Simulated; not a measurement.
These are results of DFT PBE, scalar-relativistic, plane waves, PAW, not measurements. The screen uses 420 eV, coarse Γ-centred meshes (up to 0.6 Å⁻¹ on the start cell), Gaussian smearing of 0.2 eV, tolerances of 0.08 eV/Å and 0.8 GPa and 16 steps at most, with the symmetry of each start kept. No spin polarisation. Energies are free energies per atom, good to about 0.1 eV/atom between metallic cells, end volumes are rough, and groups of ends are read at 0.1 Å.

Four unrelaxed guesses for LaB6:

#1.

Space group Fm-3m (No. 225). a = 6.991 Å, b = 6.991 Å, c = 6.991 Å, α = 90.00°, β = 90.00°, γ = 90.00°
| atom | site | symmetry | x | y | z |
| --- | --- | --- | --- | --- | --- |
| La | 4b | m-3m | 0.5000 | 0.0000 | 0.0000 |
| B | 24d | m.mm | 0.0000 | 0.7500 | 0.7500 |

#2.

Space group R-3:H (No. 148). a = 6.613 Å, b = 6.613 Å, c = 6.122 Å, α = 90.00°, β = 90.00°, γ = 120.00°
```csv
atom,site,symmetry,x,y,z
La,3a,-3.,0.0000,0.0000,0.0000
B,18f,1,0.0476,0.8095,0.6667
```

#3.

Space group Amm2 (No. 38). a = 3.287 Å, b = 7.480 Å, c = 6.079 Å, α = 90.00°, β = 90.00°, γ = 90.00°
```tsv
atom	site	symmetry	x	y	z
La	2b	mm2	0.5000	0.0000	0.0434
B	4d	m..	0.0000	0.8886	0.4429
B	4e	m..	0.5000	0.7758	0.3308
B	4c	.m.	0.2234	0.0000	0.3864
```

#4.

Space group C2 (No. 5). a = 5.912 Å, b = 5.477 Å, c = 5.635 Å, α = 90.00°, β = 90.36°, γ = 90.00°
```tsv
atom	site	symmetry	x	y	z
La	2b	2	0.5000	0.3193	0.5000
B	2a	2	0.5000	0.2137	0.0000
B	4c	1	0.5174	0.6598	0.3040
B	4c	1	0.8965	0.0248	0.8746
B	2a	2	0.5000	0.7937	0.0000
```

Problem. One of them relaxes into the lowest structure of the screen. Which, and where do the others end?

Solution. #2: its symmetry rises from R-3 to Pm-3m. La has 24 B at 3.05 Å; B has 1 B at 1.66 Å, 4 B at 1.76 Å, 1 B at 2.50 Å and 4 La at 3.05 Å.

| guess | start group | E start (eV/atom) | end group | E end (eV/atom) | V start (Å³/atom) | V end (Å³/atom) |
| --- | --- | --- | --- | --- | --- | --- |
| #1 | Fm-3m | 2.81 | Fm-3m | 2.79 | 12.2 | 13.2 |
| #2 | R-3 | 2.73 | Pm-3m | 0.00 | 11.0 | 10.3 |
| #3 | Amm2 | 4.52 | Amm2 | 0.69 | 10.7 | 11.4 |
| #4 | C2 | 2.02 | C2 | 0.87 | 13.0 | 12.5 |

Energies count from the lowest end of the screen. Some structure types and database cells were kept out of the candidates from the start, so a known form may be missing.

Cost: 5 of the runs behind this (PBE cell relaxation; inputs of 7 atoms) needed 2.7 to 35 s of wall time each (median 15 s), on one thread of Intel Xeon 6975P-C (Granite Rapids). Launch command: `dft run input.yaml --threads 1 --pin off --max-ram 2560MiB --backend cpu --events-out ev --progress --plain --runs-dir out`. The hosts were shared, so the times are rough. The program was a development build.
